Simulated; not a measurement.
All numbers below come from an electronic-structure code, DFT PBE, scalar-relativistic, plane waves, PAW. Settings: cutoff 420 eV, Γ-centred meshes spaced at most about 0.3 Å⁻¹, and about 0.25 Å⁻¹ or finer for metals (2π included), Gaussian smearing. No spin polarisation.

All energies are static (0 K, no zero-point motion).

Compare these two cells of Sn3F2, each relaxed at this level.

1.

Space group P4/mbm (No. 127). a = 8.454 Å, b = 8.454 Å, c = 3.152 Å, α = 90.00°, β = 90.00°, γ = 90.00°
```
atom  site  symmetry       x       y       z
  Sn    4h      m.2m  0.7648  0.2648  0.5000
  Sn    2a     4/m..  0.0000  0.0000  0.0000
   F    4g      m.2m  0.3764  0.8764  0.0000
```

2.

Space group P-3m1 (No. 164). a = 3.665 Å, b = 3.665 Å, c = 12.007 Å, α = 90.00°, β = 90.00°, γ = 120.00°
```
atom  site  symmetry       x       y       z
  Sn    1a      -3m.  0.0000  0.0000  0.0000
  Sn    2d       3m.  0.3333  0.6667  0.6010
   F    2d       3m.  0.6667  0.3333  0.9038
```

Question: Which form is favoured at zero pressure, and by what margin per atom?

Answer: Cell 2 is lower, by 70 meV/atom. Cell 1 has space group P4/mbm (No. 127), 22.5 Å³/atom and no gap on its mesh; cell 2 has space group P-3m1 (No. 164), 27.9 Å³/atom and no gap. Counting F atoms around Sn (those within 1.25 times the shortest such distance or 1.15 times the sum of covalent radii; the shortest distance is added where it is long for a bond; a slash parts the counts of unlike sites), cell 1 has Sn 2/4 from 3.3 Å and cell 2 has Sn 3 from 4.2 Å/6 from 2.4 Å. In cell 1, Sn on a site of symmetry m2m is surrounded by 2 F at 2.31 Å, 2 Sn at 3.15 Å and 4 Sn at 3.38 Å; around Sn on a site of symmetry 4/m lie 2 Sn at 3.15 Å, 4 F at 3.35 Å and 8 Sn at 3.38 Å; F is surrounded by 2 Sn at 2.31 Å, 1 F at 2.96 Å, 2 F at 3.15 Å, 2 Sn at 3.35 Å and 4 Sn at 3.55 Å. In cell 2, Sn on a site of symmetry -3m has 6 F at 2.41 Å; around Sn on a site of symmetry 3m lie 3 Sn at 3.22 Å, 6 Sn at 3.67 Å and 3 F at 4.21 Å; around F lie 3 Sn at 2.41 Å, 3 F at 3.13 Å, 6 F at 3.67 Å, 3 Sn at 4.21 Å and 3 Sn at 4.39 Å. Both come from invented guesses. The lowest form computed isn't among them: it has space group P-3m1 (No. 164), 23.3 Å³/atom and lies 24 meV/atom below the best shown.

No dispersion correction is applied, so the spacing and binding between layers, chains or molecules are poorly described (P-3m1), and this can change margins and order among such cells. Cells relaxed within their symmetry can be saddle points. Some structure types and database cells were kept out of the candidates from the start, so a known form may be missing.
